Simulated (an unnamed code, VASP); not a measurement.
# Two plane-wave programs on CuO

INCAR

```
ALGO = Normal
EDIFF = 1E-7
ENCUT = 520
GGA = PE
ISIF = 2
ISMEAR = -1
LASPH = T
LCHARG = F
LREAL = F
LWAVE = F
NBANDS = 25
NELM = 100
PREC = Accurate
SIGMA = 0.05
```

KPOINTS

```
k-points
0
Gamma
  8 8 6
```

POSCAR

```
CuO
1.0
    3.4670831206      0.0000000000      0.0000000000
    0.0000000000      3.4670831206      0.0000000000
    0.0000000000      0.0000000000      4.3165266131
Cu O
2 2
Direct
    0.0000000000      0.5000000000      0.0000000000
    0.5000000000      0.0000000000      0.5000000000
    0.0000000000      0.0000000000      0.2500000000
    0.0000000000      0.0000000000      0.7500000000
```

File input.yaml:

```yaml
crystal:
  lattice:
    - [3.4670831206, 0.0, 0.0]
    - [0.0, 3.4670831206, 0.0]
    - [0.0, 0.0, 4.3165266131]
  atoms:
    - { symbol: Cu, position: [0.0, 0.5, 0.0] }
    - { symbol: Cu, position: [0.5, 0.0, 0.5] }
    - { symbol: O, position: [0.0, 0.0, 0.25] }
    - { symbol: O, position: [0.0, 0.0, 0.75] }
hamiltonian:
  xc: pbe
  pseudopotentials: { kind: paw }
kpoints:
  mp_grid: { grid: [8, 8, 6] }
scf:
  occupations: { method: fermi_dirac, width: 0.05 }
output:
  forces: true
  stress: true
  eigenvalues: true
```

Measurements of this composition are mostly on another form, of space group No. 15.

Alike in both runs: task single point; functional PBE; k mesh 8 × 8 × 6; occupations fermi-dirac, width 0.05 eV; no spin polarisation.

|  | VASP | unnamed code |
| --- | --- | --- |
| version | VASP 6.6.1 | unnamed code |
| potentials or method | VASP PAW PBE potentials, release 64 (Cu, O) | unnamed-code PAW |
| plane-wave cutoff (eV) | 520 | 420 |
| valence electrons in the cell | 34 | 50 |

The unnamed code gave:

- gap on the k mesh at the Fermi level (eV): none
- pressure (GPa): -6.8
- largest component of the traceless stress (GPa): 21.94

Question: Which values does VASP return?

Answer: gap on the k mesh at the Fermi level (eV): none; pressure (GPa): -6.4; largest component of the traceless stress (GPa): 21.48.

A gap of «none» marks a metal or a gap that the smearing closes. The two sets of potentials don't hold the same shells in valence.

Caveats: the run has no spin polarisation; semilocal functionals often make such compounds metallic where correlation or magnetic order opens a gap, which also shifts bond lengths; the pressure holds a Pulay correction of +0.6 GPa for the finite cutoff (unnamed code).

Run times:

- unnamed code: 4.3 s of wall time on 2 threads of an AMD EPYC (Zen 3), started by `dft run input.yaml --threads 2 --pin off --max-ram 5632MiB --backend cpu --events-out ev --progress --plain --runs-dir out`.

Each time is that of a single run on a host shared with other jobs, which can slow it. A time includes anything else that the run computed. The unnamed code was a development build.
